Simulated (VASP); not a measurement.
**VASP 6.6.1 run: KH**

INCAR

```
LCHARG = .FALSE.
LREAL = Auto
IBRION = 2
PREC = Accurate
ISIF = 3
NBANDS = 12
GGA = CA
ISMEAR = -1
NSW = 40
EDIFF = 1E-7
EDIFFG = 0.0001
NELM = 120
SIGMA = 0.02
LWAVE = .FALSE.
LASPH = .TRUE.
ISYM = 3
ENCUT = 600
```

KPOINTS

```
KPOINTS created by Atomic Simulation Environment
0
Gamma
6 6 6
0 0 0
```

POSCAR

```
K  H
 1.0000000000000000
     0.0000000000000000    3.1042287845254091    3.1042287845254091
     3.1042287845254091    0.0000000000000000    3.1042287845254091
     3.1042287845254091    3.1042287845254091    0.0000000000000000
 K   H
   1   1
Cartesian
  0.0000000000000000 -0.0000000000000000 -0.0000000000000000
  1.5521143922627045  1.5521143922627045  1.5521143922627045
```

The recommended LDA PAW datasets give the neutral cell 10 valence electrons.

Command

```
mpirun -np 1 vasp_std
```

OSZICAR

```
N       E                     dE             d eps       ncg     rms          rms(c)
DAV:   1     0.597692224432E+02    0.59769E+02   -0.44822E+03   384   0.785E+02
DAV:   2    -0.294119069616E+01   -0.62710E+02   -0.60136E+02   448   0.207E+02
DAV:   3    -0.553251863567E+01   -0.25913E+01   -0.25844E+01   532   0.342E+01
DAV:   4    -0.567992184903E+01   -0.14740E+00   -0.14730E+00   596   0.636E+00
DAV:   5    -0.568119021239E+01   -0.12684E-02   -0.12683E-02   512   0.699E-01
```

Standard output (part)

```
POSCAR found type information on POSCAR K H
 POSCAR found :  2 types and       2 ions
|     You have a (more or less) 'small supercell' and for smaller cells       |
|     it is recommended to use the reciprocal-space projection scheme!        |
|     The real-space optimization is not efficient for small cells and it     |
|     is also less accurate ...                                               |
|     Therefore, set LREAL=.FALSE. in the INCAR file.                         |
 LDA part: xc-table for (Slater(with rela. corr.)+CA(PZ))
 , standard interpolation
 POSCAR, INCAR and KPOINTS ok, starting setup
 WAVECAR not read
 entering main loop
|                     _     ____    _    _    _____     _                     |
|                    | |   | |_) | | |  | | | |  __    | |                    |
|                    |_|   |  _ <  | |  | | | | |_ |   |_|                    |
|                     _    | |_) | | |__| | | |__| |    _                     |
|     internal error in CHECK_FULL_KPOINTS: KPOINTS_FULL not properly         |
|     initialised                                                             |
|     If you are not a developer, you should not encounter this problem.      |
|     Please submit a bug report.                                             |
```

VASP stopped with an error.

The run took about 2.9 s on one core of a shared host (Intel Xeon 6975P-C) and held 0.15 GiB at most.
